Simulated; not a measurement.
Crystal: MgSe.

```xyz
2
Lattice="4.4903 0.0000 0.0000 -2.2451 3.8887 0.0000 0.0000 0.0000 2.7588" Properties=species:S:1:pos:R:3 pbc="T T T"
Mg    0.0000    0.0000    0.0000
Se    2.2451    1.2962    1.3794
```

The cell was built by a generator and needn't be a form met in nature.

| Property | Result |
| --- | --- |
| Program | unnamed code |
| Task | relaxation of cell and atoms |
| Functional | B3LYP |
| Potentials or basis | built-in PAW |
| Cutoff | 420 eV (not typed: the program's choice for these potentials) |
| k mesh | 4 × 4 × 5 |
| Occupations | fermi-dirac, width 0.05 eV |
| Spin | no spin polarisation |

At the start: volume 24.09 Å³/atom.

Problem. Where does the relaxation end?

Solution. It ends after 12 steps and the volume is 22.20 Å³/atom (-7.8 %); space group P-6m2 (No. 187, to 0.05 Å).

The path:
```tsv
step	energy change (eV)	largest force (eV/Å)	volume (Å³)
1	0.0000	0.0000	48.17
2	-0.3192	0.0000	49.02
3	-0.5422	0.0000	46.86
4	-0.9148	0.0000	46.47
5	-1.2492	0.0000	45.42
6	-1.3986	0.0000	42.92
7	-1.4073	0.0000	44.23
8	-1.4074	0.0000	44.14
9	-1.4206	0.0000	44.14
10	-1.4215	0.0000	44.36
11	-1.4215	0.0000	44.41
12	-1.4216	0.0000	44.41
```

Final structure:
```
Mg Se
1.0
     3.83362    0.00000    0.00000
    -1.91681    3.32001    0.00000
     0.00000    0.00000    3.48918
Mg Se
1 1
Cartesian
  0.0000 0.0000 0.0000
  1.9168 1.1067 1.7446
```

Caveat: the k mesh is coarse (spacing up to 0.46 Å⁻¹), so the values aren't converged, least of all with exact exchange; the plane-wave basis is chosen anew once the cell has moved, so the energies of steps on either side of that aren't comparable; the PAW data sets come from PBE, with cores solved anew for the run's functional, which leaves a small shift of forces and pressure.

The B3LYP cell relaxation behind this (2 atoms in its input) needed 1.8 min on one NVIDIA H100 GPU, with 2 threads of AMD EPYC 7R13 (Zen 3). The host was shared, so the time is rough. The program was a development build.
